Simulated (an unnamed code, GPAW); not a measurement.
BAs: PBE in single-zeta orbitals, run from Python

These are simulated results from GPAW 26.7.0, not measurements. The cell was built from a prototype and was relaxed with r2SCAN in plane waves (unnamed code). Not every such cell is a known phase. All runs are without spin polarisation.

The symmetry is P6_3mc (No. 186, hexagonal); conventional cell a = 3.365 Å, c = 5.575 Å, 13.67 Å³ an atom. B is surrounded by 4 As at 2.07–2.09 Å; As is surrounded by 4 B at 2.07–2.09 Å.

The basis is minimal: single zeta, one radial function for each shell that the log's basis lists. It describes the filled bands fairly and the empty ones poorly.

The script, run.py:

```python
import json
from ase import Atoms
from gpaw import GPAW, PW, FermiDirac

atoms = Atoms(['B', 'B', 'As', 'As'],
              cell=[[3.36545457, 0.0, 0.0], [-1.68272728, 2.91456915, 0.0], [0.0, 0.0, 5.57518118]],
              scaled_positions=[[0.333333333, 0.666666667, 0.000432618], [0.666666667, 0.333333333, 0.500432618], [0.333333333, 0.666666667, 0.374567382], [0.666666667, 0.333333333, 0.874567382]],
              pbc=True)
calc = GPAW(mode='lcao', basis='sz(dzp)', h=0.2, xc='PBE', kpts={'size': (6, 6, 4), 'gamma': True},
            occupations=FermiDirac(0.02), maxiter=100, legacy_gpaw=True, txt='gpaw.txt')
atoms.calc = calc
res = {'energy': atoms.get_potential_energy(force_consistent=True)}
res['electrons'] = calc.get_number_of_electrons()
res['k'] = calc.get_ibz_k_points().tolist()
res['levels'] = [calc.get_eigenvalues(kpt=i).tolist() for i in range(len(res['k']))]
points = [[0.0, 0.0, 0.0], [0.5, 0.0, 0.0], [0.333333, 0.333333, 0.0], [0.0, 0.0, 0.5], [0.5, 0.0, 0.5], [0.333333, 0.333333, 0.5], [0.0, 0.5, 0.0]]
bands = calc.fixed_density(kpts=points, symmetry='off', txt='bands.txt')
res['points'] = [bands.get_eigenvalues(kpt=i).tolist() for i in range(len(points))]
json.dump(res, open('results.json', 'w'))
print('free energy (eV):', round(res['energy'], 5))
```

Command: `python run.py`.

The log gpaw.txt, trimmed of paths, versions and times, then the last line on the terminal. An iter line gives the energy in eV and the logarithms of the changes of orbitals (plane waves alone) and density (c: converged):

```
___ ___ ___ _ _ _
 |   |   |_  | | | |

 | | | | | . | | | |

 |__ |  _|___|_____|  26.7.0
 |___|_|

Input parameters:
  basis: sz(dzp)
  h: 0.2
  kpts: {gamma: True,
         size: (6, 6, 4)}
  maxiter: 100
  mode: lcao
  occupations: {fixmagmom: False,
                name: fermi-dirac,
                width: 0.02}
  xc: PBE

System changes: positions, numbers, cell, pbc, initial_charges, initial_magmoms

Initialize ...

species:
  B:
    name:    Boron
    Z:       5.0
    valence: 3
    core:    2
    charge:  0.0  # [|e|]
    compensation charges:
      type: gauss
      rc: 0.20  # [Å]
      lmax: 2
    cutoffs:
      filter: 1.14  # [Å]
      core: 1.38  # [Å]
    projectors
    | kind |    occ | energy [eV] | rcut [Å] |

    |------|--------|-------------|----------|

    |   2s |  2.000 |      -9.443 |    0.635 |

    |   2p |  1.000 |      -3.606 |    0.635 |

    |    s |        |      17.768 |    0.635 |

    |    p |        |      23.605 |    0.635 |

    |    d |        |       0.000 |    0.635 |

    LCAO basis set for B:
      Name: sz(dzp)
      Number of radial functions: 2
      Number of spherical harmonics: 4
        l=0, rc=6.6719 Bohr: 2s-sz confined orbital
        l=1, rc=8.2188 Bohr: 2p-sz confined orbital
      Number of RI-basis functions 0

  As:
    name:    Arsenic
    Z:       33.0
    valence: 5
    core:    28
    charge:  0.0  # [|e|]
    compensation charges:
      type: gauss
      rc: 0.33  # [Å]
      lmax: 2
    cutoffs:
      filter: 1.87  # [Å]
      core: 2.96  # [Å]
    projectors
    | kind |    occ | energy [eV] | rcut [Å] |

    |------|--------|-------------|----------|

    |   4s |  2.000 |     -14.487 |    1.058 |

    |   4p |  3.000 |      -5.196 |    1.058 |

    |    s |        |      12.725 |    1.058 |

    |    p |        |      22.016 |    1.058 |

    |    d |        |       0.000 |    1.058 |

    LCAO basis set for As:
      Name: sz(dzp)
      Number of radial functions: 2
      Number of spherical harmonics: 4
        l=0, rc=6.1250 Bohr: 4s-sz confined orbital
        l=1, rc=7.9531 Bohr: 4p-sz confined orbital
      Number of RI-basis functions 0

Reference energy: -124344.926335  # eV

Spin-paired calculation

Convergence criteria:
 Maximum [total energy] change in last 3 cyles: 0.0005 eV / valence electron
 Maximum integral of absolute [dens]ity change: 0.0001 electrons / valence electron
 Maximum integral of absolute [eigenst]ate change: 4e-08 eV^2 / valence electron
 Maximum number of scf [iter]ations: 100
 (Square brackets indicate name in SCF output, whereas a 'c' in
 the SCF output indicates the quantity has converged.)

Symmetries present (total): 2

  ( 1  1  0)  ( 1  0  0)
  ( 0 -1  0)  ( 0  1  0)
  ( 0  0  1)  ( 0  0  1)

144 k-points: 6 x 6 x 4 Monkhorst-Pack grid + [1/12,1/12,1/8]
47 k-points in the irreducible part of the Brillouin zone
       k-points in crystal coordinates                weights
   0:     0.00000000    0.00000000    0.00000000          1/144
   1:     0.00000000    0.00000000    0.25000000          2/144
   2:     0.00000000    0.00000000    0.50000000          1/144
   3:     0.16666667   -0.33333333    0.00000000          2/144
   4:     0.16666667   -0.33333333    0.25000000          4/144
   5:     0.16666667   -0.33333333    0.50000000          2/144
   6:     0.16666667   -0.16666667   -0.25000000          4/144
   7:     0.16666667   -0.16666667    0.00000000          4/144
   8:     0.16666667   -0.16666667    0.25000000          4/144
   9:     0.16666667   -0.16666667    0.50000000          4/144
          ...
  46:     0.50000000    0.50000000    0.50000000          2/144

Wave functions: LCAO
  Diagonalizer: Serial LAPACK
  Atomic Correction: dense with blas
  Data-type: complex

Occupation numbers: Fermi-Dirac:
  width: 0.0200  # eV

Eigensolver
   LCAO using direct dense diagonalizer

Densities:
  Coarse grid: 16*16*28 grid
  Fine grid: 32*32*56 grid
  Total Charge: 0.000000

Density mixing:
  Method: separate
  Backend: msr1
  Linear mixing parameter: 0.05
  old densities: 10
  Width of damping distribution: 1.1
  Damping of long wavelength oscillations: 20

Hamiltonian:
  XC and Coulomb potentials evaluated on a 32*32*56 grid
  Using the PBE Exchange-Correlation functional
  Interpolation: tri-quintic (5. degree polynomial)
  Poisson solver: FastPoissonSolver using
    Stencil: 8*3+1=25 point O(h^6) finite-difference Laplacian
    FFT axes: [np.int64(0), np.int64(1), np.int64(2)]
    FST axes: []

XC parameters: PBE with 2 nearest neighbor stencil

Total number of cores used: 1

Number of atoms: 4
Number of atomic orbitals: 16
Number of bands in calculation: 14
Number of valence electrons: 16
Bands to converge: occupied
Positions:
   0 B      0.000000    1.943046    0.002412    ( 0.0000,  0.0000,  0.0000)
   1 B      1.682727    0.971523    2.790003    ( 0.0000,  0.0000,  0.0000)
   2 As     0.000000    1.943046    2.088281    ( 0.0000,  0.0000,  0.0000)
   3 As     1.682727    0.971523    4.875872    ( 0.0000,  0.0000,  0.0000)

Unit cell:
           periodic     x           y           z      points  spacing
  1. axis:    yes    3.365455    0.000000    0.000000    16     0.1822
  2. axis:    yes   -1.682727    2.914569    0.000000    16     0.1822
  3. axis:    yes    0.000000    0.000000    5.575181    28     0.1991

  Lengths:   3.365455   3.365455   5.575181
  Angles:   90.000000  90.000000 120.000000

Effective grid spacing dv^(1/3) = 0.1969

iter:   1   -21.402589        c
iter:   2   -21.241018        c -0.84
iter:   3   -20.680449        c -0.89
iter:   4   -20.683398        c -1.60
iter:   5   -20.684485c       c -1.87
iter:   6   -20.684486c       c -3.16
iter:   7   -20.684486c       c -4.36c

Converged after 7 iterations.

Energy contributions relative to reference atoms: (reference = -124344.926335)

Kinetic:         +2.275691
Potential:       -0.235643
External:        +0.000000
XC:             -22.825542
Entropy (-ST):   -0.000000
Local:           +0.101008
SIC:             +0.000000
--------------------------
Free energy:    -20.684486
Extrapolated:   -20.684486

Showing only first 2 kpts
 Kpt  Band  Eigenvalues  Occupancy
  0     6      7.92157    2.00000
  0     7      7.92162    2.00000
  0     8     10.74866    0.00000
  0     9     11.36245    0.00000

  1     6      7.43717    2.00000
  1     7      7.43730    2.00000
  1     8     10.91543    0.00000
  1     9     11.95521    0.00000

Fermi level: 8.89317

Gap: 2.504 eV
Transition (v -> c):
  (s=0, k=0, n=7, [0.00, 0.00, 0.00]) -> (s=0, k=16, n=8, [0.33, -0.33, 0.25])
Direct/indirect transitions are different
Direct gap: 2.827 eV
Transition at: (s=0, k=0, n=7, [0.00, 0.00, 0.00])

free energy (eV): -20.68449
```

The gap in the log is over the mesh alone; results.json adds the listed points. PBE in single-zeta orbitals gives a gap of 2.50 eV. On the same cell, plane-wave PBE (unnamed code, 12×12×6 k points and the special points) gives a gap of 1.14 eV and r2SCAN a gap of 1.33 eV; on shared hosts these took about 8.6 and 21 core-seconds on the 4-atom cell. Semilocal gaps usually lie below measured ones.

The runs are scalar-relativistic, without spin-orbit coupling.
